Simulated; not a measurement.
Method: DFT PBE, scalar-relativistic, plane waves, PAW. Settings: cutoff 420 eV, Γ-centred meshes spaced at most about 0.3 Å⁻¹, and about 0.25 Å⁻¹ or finer for metals (2π included), Gaussian smearing. No spin polarisation.

These are static total energies at zero pressure.

Problem. Order these relaxed structures of GaSb₃ by energy, lowest first, with the energy over the lowest of them.
A.

```
Ga Sb
1.0
     4.39354    0.00000    0.00000
    -2.19677    3.80492    0.00000
     0.00000    0.00000    7.49455
Ga Sb
1 3
Direct
  0.33333 0.66667 0.13110
  0.00000 0.00000 0.00637
  0.33333 0.66667 0.49743
  0.66667 0.33333 0.69610
```

B.

```
Ga Sb
1.0
     4.71897    0.00000    0.00000
     0.00000    4.71897    0.00000
     0.00000    0.00000    4.71897
Ga Sb
1 3
Direct
  0.00000 0.00000 0.00000
  0.00000 0.50000 0.50000
  0.50000 0.00000 0.50000
  0.50000 0.50000 0.00000
```

C.

```
Ga Sb
1.0
     3.03185    0.00000    0.00000
     0.00000    3.19507    0.00000
     0.00000    0.00000   11.21022
Ga Sb
1 3
Cartesian
  0.0000 0.0000 0.0000
  0.0000 1.5975 2.6447
  0.0000 0.0000 5.6051
  0.0000 1.5975 8.5655
```

Solution. A (0 meV/atom), C (144 meV/atom), B (192 meV/atom). Forms: A P3m1; C Pmmm; B Cu3Au (L1_2) type, Pm-3m. Counting Sb atoms around Ga (those within 1.25 times the shortest such distance or 1.15 times the sum of covalent radii, 1.27 where that leaves under three; the shortest distance is added where it exceeds 1.18 times the sum of covalent radii): A has Ga 4; C has Ga 4 from 3.1 Å; B has Ga 12 from 3.3 Å. A holds Sb–Sb nets (shortest 2.94 Å); C holds Sb–Sb nets (shortest 3.03 Å) (bonds between like non-metal atoms; other contacts aren't counted). All come from invented guesses. The lowest form computed isn't among them: it has space group P3m1 (No. 156), 31.0 Å³/atom and lies 25 meV/atom below the best shown.

These runs have no spin–orbit coupling, which can matter for Sb. Cells relaxed within their symmetry can be saddle points. Some structure types and database cells were kept out of the candidates from the start, so a known form may be missing.
